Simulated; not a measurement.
## Which arrangement of a defect in cubic perovskite SrSnO3 is lowest?

Calculated with an electronic-structure code (density functional theory, PAW, plane waves); no spin–orbit coupling unless a column names it. Supercell Sr7LiSn8O23, charge +1, a = 8.117 Å, b = 8.117 Å, c = 8.117 Å, α = 90.00°, β = 90.00°, γ = 90.00°, the single k point (¼, ¼, ¼) without its symmetry partners. All starts hold the same atoms, so total energies compare directly. Each was relaxed with PBEsol in a fixed cell; other functionals are single points on PBEsol atoms.

Starts (places in fractions of the cell):
- start 1: Li started on a Sr site and an O vacancy, 2.87 Å apart on the ideal sites at (0.500, 0.500, 0.500; 0.250, 0.250, 0.500)
- start 2: Li started on a Sr site and an O vacancy, 4.97 Å apart on the ideal sites at (0.500, 0.500, 0.500; 0.250, 0.250, 0.000)

Task: Which start is likely to end lowest, and by about how much?

Result: PBEsol: start 2, by 0.03 eV over the next; HSE06: start 2, by 0.07 eV over the next.

```tsv
start	PBEsol energy above the lowest (eV)	HSE06 energy above the lowest (eV)	moment (μB; PBEsol, HSE06)	nearest atoms at the end (Å)
start 1	0.03	0.07	0 (no spin)	O 2.01, O 2.11, O 2.12, O 2.68
start 2	0.00	0.00	0 (no spin)	O 2.04, O 2.04, O 2.15, O 2.21
```

The functionals agree on the lowest. By HSE06 the Boltzmann weight of the second against the lowest is about 0.4 at 1000 K, before site counts and vibrations.

Nearest atoms count from the first placed atom, else from the first vacant site. Each end is a point of small forces, not tested as a minimum, and a lower structure may exist that no start reached. The ideal cubic host may itself distort, and open points of one kind can be equal by symmetry.

Wall time of the runs with 39 atoms in the input: HSE06 single point (2 runs), 11 s each; PBEsol relaxation (2 runs), 21 to 22 s each. They ran on one NVIDIA GB300 GPU, with 8 threads of Arm Neoverse V2. Launch command: `dft run in.yaml --threads 8 --pin off --max-ram 118750MiB --runs-dir r --events-out ev --progress --plain --backend cuda --devices 0,`. This isn't a like-for-like benchmark. The machines were shared, so the times are rough. The program was a development build.
